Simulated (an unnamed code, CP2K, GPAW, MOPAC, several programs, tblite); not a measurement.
# What each method gives for TlBiSe2 (ordering on rocksalt)

An ordered 4-atom cell of TlBiSe2 on the rocksalt lattice (R-3m), relaxed with r2SCAN in the unnamed code, was computed with several methods. The symmetry is R-3m (No. 166, trigonal); a = 4.278 Å, c = 22.816 Å in the conventional setting, 30.14 Å³ an atom. Tl has 6 Se at 3.28 Å; Bi has 6 Se at 2.97 Å; Se has 3 Bi at 2.97 Å and 3 Tl at 3.28 Å. Note: simulated data, non-magnetic, for a generated structure that need not be the stable one.

```cif
data_structure
_symmetry_space_group_name_H-M 'R-3m:H'
_symmetry_Int_Tables_number 166
_cell_length_a 4.2783
_cell_length_b 4.2783
_cell_length_c 22.8160
_cell_angle_alpha 90.000
_cell_angle_beta 90.000
_cell_angle_gamma 120.000
_cell_volume 361.67
loop_
_atom_site_label
_atom_site_type_symbol
_atom_site_symmetry_multiplicity
_atom_site_Wyckoff_symbol
_atom_site_fract_x
_atom_site_fract_y
_atom_site_fract_z
_atom_site_occupancy
Tl1 Tl 3 a 0.00000 0.00000 0.00000 1
Bi1 Bi 3 b 0.33333 0.66667 0.16667 1
Se1 Se 6 c 0.00000 0.00000 0.23884 1
```

Gaps and times are for a single point on this cell; volume and bulk modulus come from each method's own relaxation or energy curve at fixed shape, which is too stiff where a cell has free coordinates or axes. Times are rough, from shared hosts (Arm Neoverse V2), and each method has its own mesh and cell size. A double dagger marks a value from a curve with shape and coordinates held. PM6 (MOPAC) and PM7 (MOPAC): levels, charges or heat of formation failed a check of plausibility, so no values are given. A star marks a curve whose lowest point is an end point. PM6 (MOPAC), PM7 (MOPAC), GFN1-xTB (tblite), GFN2-xTB (tblite) treat a cluster of cells at its zone centre, which samples few k points: where these miss a band edge, the gap comes out too large for that reason alone. Gaps from k meshes are read at a limited set of points (mesh, symmetry points, PBE's band edges), so each method's own least gap may be somewhat smaller. xTB and the PM methods were fitted mostly to molecules, and can miss a solid's gap by electronvolts. Minimal bases can be far off for gaps. GLLB-SC's gap includes the derivative discontinuity. d marks a direct gap, i an indirect one (no mark: not told apart), a dash a value that wasn't computed or didn't pass its checks.

```json
{"method": "light PBE (260 eV and a coarse mesh)", "kind": "light plane-wave", "gap (eV)": "0.24 d", "own volume (Å³/atom)": "–", "bulk modulus (GPa)": "–", "atoms computed": "4", "processor time": "2.5 s"}
{"method": "GFN1-xTB (tblite)", "kind": "tight binding", "gap (eV)": "0.22", "own volume (Å³/atom)": "–", "bulk modulus (GPa)": "–", "atoms computed": "108", "processor time": "–"}
{"method": "PM6 (MOPAC)", "kind": "semi-empirical", "gap (eV)": "–", "own volume (Å³/atom)": "–", "bulk modulus (GPa)": "–", "atoms computed": "108", "processor time": "–"}
{"method": "GFN2-xTB (tblite)", "kind": "tight binding", "gap (eV)": "1.51", "own volume (Å³/atom)": "–", "bulk modulus (GPa)": "–", "atoms computed": "108", "processor time": "–"}
{"method": "PBE/single zeta (GPAW)", "kind": "small basis", "gap (eV)": "0.06 d", "own volume (Å³/atom)": "–", "bulk modulus (GPa)": "–", "atoms computed": "4", "processor time": "–"}
{"method": "PM7 (MOPAC)", "kind": "semi-empirical", "gap (eV)": "–", "own volume (Å³/atom)": "–", "bulk modulus (GPa)": "–", "atoms computed": "108", "processor time": "–"}
{"method": "PBE", "kind": "semilocal", "gap (eV)": "0.21 d", "own volume (Å³/atom)": "30.82", "bulk modulus (GPa)": "–", "atoms computed": "4", "processor time": "18 s"}
{"method": "PBE/SZV (CP2K)", "kind": "small basis", "gap (eV)": "0.01", "own volume (Å³/atom)": "33.03*‡", "bulk modulus (GPa)": "–", "atoms computed": "4", "processor time": "–"}
{"method": "PBE/DZVP (CP2K)", "kind": "small basis", "gap (eV)": "0.18 d", "own volume (Å³/atom)": "31.06‡", "bulk modulus (GPa)": "–", "atoms computed": "4", "processor time": "–"}
{"method": "r2SCAN", "kind": "semilocal", "gap (eV)": "0.45 d", "own volume (Å³/atom)": "30.14", "bulk modulus (GPa)": "–", "atoms computed": "4", "processor time": "43 s"}
{"method": "GLLB-SC (GPAW)", "kind": "model potential", "gap (eV)": "0.80", "own volume (Å³/atom)": "–", "bulk modulus (GPa)": "–", "atoms computed": "4", "processor time": "–"}
```

Against r2SCAN (0.45 eV) and with closed or daggered gaps left aside, the nearest gap at the points sampled is that of light PBE (260 eV and a coarse mesh) (-0.21 eV) and the farthest that of GFN2-xTB (tblite) (+1.06 eV). r2SCAN is only a yardstick of convenience: semilocal gaps usually lie below measured ones, which GLLB-SC and hybrids aim to mend.

Volumes against r2SCAN's: PBE +2.3 %.

Spin-orbit coupling is left out; in compounds of Pb, Bi, Tl or Hg it can lower a gap by up to about 1 eV, split its edges or invert the bands.
